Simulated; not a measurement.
Sc5S: from a guess to a relaxed structure

Method: DFT PBE, scalar-relativistic, plane waves, PAW. Cutoff 420 eV, Gaussian smearing, Γ-centred meshes. Cell and atoms relax first on a coarse mesh, the cell is then made exact in the group found at 0.06 to 0.08 Å, and last on a converged mesh; the steps can't lower the symmetry of their start. No spin polarisation.

The guess for Sc5S was proposed by analogy with related compounds (I4/m, No. 87). Its size is a guess.

```cif
data_structure
_symmetry_space_group_name_H-M 'I4/m'
_symmetry_Int_Tables_number 87
_cell_length_a 7.3000
_cell_length_b 7.3000
_cell_length_c 4.6200
_cell_angle_alpha 90.000
_cell_angle_beta 90.000
_cell_angle_gamma 90.000
_cell_volume 246.20
loop_
_atom_site_label
_atom_site_type_symbol
_atom_site_symmetry_multiplicity
_atom_site_Wyckoff_symbol
_atom_site_fract_x
_atom_site_fract_y
_atom_site_fract_z
_atom_site_occupancy
Sc1 Sc 8 h 0.10000 0.30000 0.00000 1
Sc2 Sc 2 b 0.00000 0.00000 0.50000 1
S1 S 2 a 0.00000 0.00000 0.00000 1
```

The zero of energy is the elements' standard structures at the same level; no fitted shifts are applied.

Task: Describe the relaxed structure.

Result: The symmetry stays I4/m (No. 87). The volume per atom grows by 14.2 %, from 20.5 to 23.4 Å³. The shortest distance goes from 2.31 Å (Sc–S) to 2.46 Å (Sc–S). Conventional cell: a = 7.556 Å, c = 4.924 Å. Around Sc on a site of symmetry m lie 1 S at 2.49 Å and 12 Sc at 3.23–3.52 Å; Sc on a site of symmetry 4/m has 2 S at 2.46 Å and 12 Sc at 3.31–3.50 Å; S has 6 Sc at 2.46–2.49 Å.

```cif
data_structure
_symmetry_space_group_name_H-M 'I4/m'
_symmetry_Int_Tables_number 87
_cell_length_a 7.5565
_cell_length_b 7.5565
_cell_length_c 4.9239
_cell_angle_alpha 90.000
_cell_angle_beta 90.000
_cell_angle_gamma 90.000
_cell_volume 281.15
loop_
_atom_site_label
_atom_site_type_symbol
_atom_site_symmetry_multiplicity
_atom_site_Wyckoff_symbol
_atom_site_fract_x
_atom_site_fract_y
_atom_site_fract_z
_atom_site_occupancy
Sc1 Sc 8 h 0.10329 0.31296 0.00000 1
Sc2 Sc 2 b 0.00000 0.00000 0.50000 1
S1 S 2 a 0.00000 0.00000 0.00000 1
```

Task: Give its energy and gap.

Result: The formation energy is −0.53 eV/atom. The gap on the 8×8×8 mesh of the 6-atom cell is 0 eV (a metal).

The last run used Gaussian smearing of 0.10 eV. The reference form of S is held partly by dispersion forces, which this level lacks. A later test with randomly moved atoms came back to the same energy, though modes that don't fit the test's cell weren't probed. Another cell of the same search, in P-3m1, lies 31 meV/atom lower, so this cell isn't the stable form at this level.

Wall times with 6 atoms in the input, where recorded: PBE single point, 17 s; PBE cell relaxation (3 runs), 18 s to 1.9 min each. They ran on one thread of Intel Xeon Platinum 8488C (Sapphire Rapids). Launch command: `dft run input.yaml --threads 1 --pin off --max-ram 2560MiB --backend cpu --events-out ev --progress --plain --runs-dir out`. This isn't a like-for-like benchmark. The hosts were shared, so the times are rough. The program was a development build.
